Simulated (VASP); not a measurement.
# CClF₃: polarisability of a molecule

CClF₃, molecule in box, 5 atoms in the cell. PBE; PAW potentials F, C, Cl (PBE set).

Vacuum between images (Å): 10; Field step (eV/Å): 0.05; Starting geometry: molecule relaxed first with the same functional.

## Input

INCAR.step1:
```
ALGO = Normal
DIPOL = 0.5 0.5 0.5
EDIFF = 1E-7
EFIELD = -0.05
ENCUT = 525
GGA = PE
IDIPOL = 1
ISMEAR = 0
ISYM = 0
LASPH = T
LCHARG = F
LDIPOL = T
LREAL = F
LWAVE = F
NELM = 120
PREC = Accurate
SIGMA = 0.01
```

INCAR.step2, as INCAR.step1 but for:
```
- EFIELD = -0.05
+ EFIELD = 0.05
```

INCAR.step3, as INCAR.step2 but for:
```
- EFIELD = 0.05
- IDIPOL = 1
+ EFIELD = -0.05
+ IDIPOL = 2
```

INCAR.step4, as INCAR.step3 but for:
```
- EFIELD = -0.05
+ EFIELD = 0.05
```

INCAR.step5, as INCAR.step4 but for:
```
- EFIELD = 0.05
- IDIPOL = 2
+ EFIELD = -0.05
+ IDIPOL = 3
```

INCAR.step6, as INCAR.step5 but for:
```
- EFIELD = -0.05
+ EFIELD = 0.05
```

KPOINTS:
```
Automatic mesh
0
Gamma
  1 1 1
  0 0 0
```

POSCAR:
```
CClF3
1.0
   12.4900000000      0.0000000000      0.0000000000
    0.0000000000     12.4900000000      0.0000000000
    0.0000000000      0.0000000000     12.4900000000
F C Cl
3 1 1
Direct
    0.5353466715      0.4834920443      0.5846786361
    0.4157992896      0.4431563981      0.4626871509
    0.5842007104      0.4003142328      0.4380644550
    0.5178188595      0.4758233112      0.4781507066
    0.5401381645      0.5996857672      0.4153213639
```

Commands (each step's output is kept before the next begins):
```
cat potpaw_PBE.64/F/POTCAR potpaw_PBE.64/C/POTCAR potpaw_PBE.64/Cl/POTCAR > POTCAR
cp INCAR.step1 INCAR
mpirun -np 4 vasp_gam > vasp.out
rm WAVECAR CHG
cp INCAR.step2 INCAR
mpirun -np 4 vasp_gam > vasp.out
rm WAVECAR CHG
cp INCAR.step3 INCAR
mpirun -np 4 vasp_gam > vasp.out
rm WAVECAR CHG
cp INCAR.step4 INCAR
mpirun -np 4 vasp_gam > vasp.out
rm WAVECAR CHG
cp INCAR.step5 INCAR
mpirun -np 4 vasp_gam > vasp.out
rm WAVECAR CHG
cp INCAR.step6 INCAR
mpirun -np 4 vasp_gam > vasp.out
```

## Result

- Mean polarisability (Å³): 4.91
- Along x, y and z of the box (Å³): 4.54, 5.44, 4.75

VASP 6.6.1 took 289 s on 4 cores (Intel Xeon Platinum 8259CL @ 2.50GHz (Skylake/Cascade Lake)), a shared host.
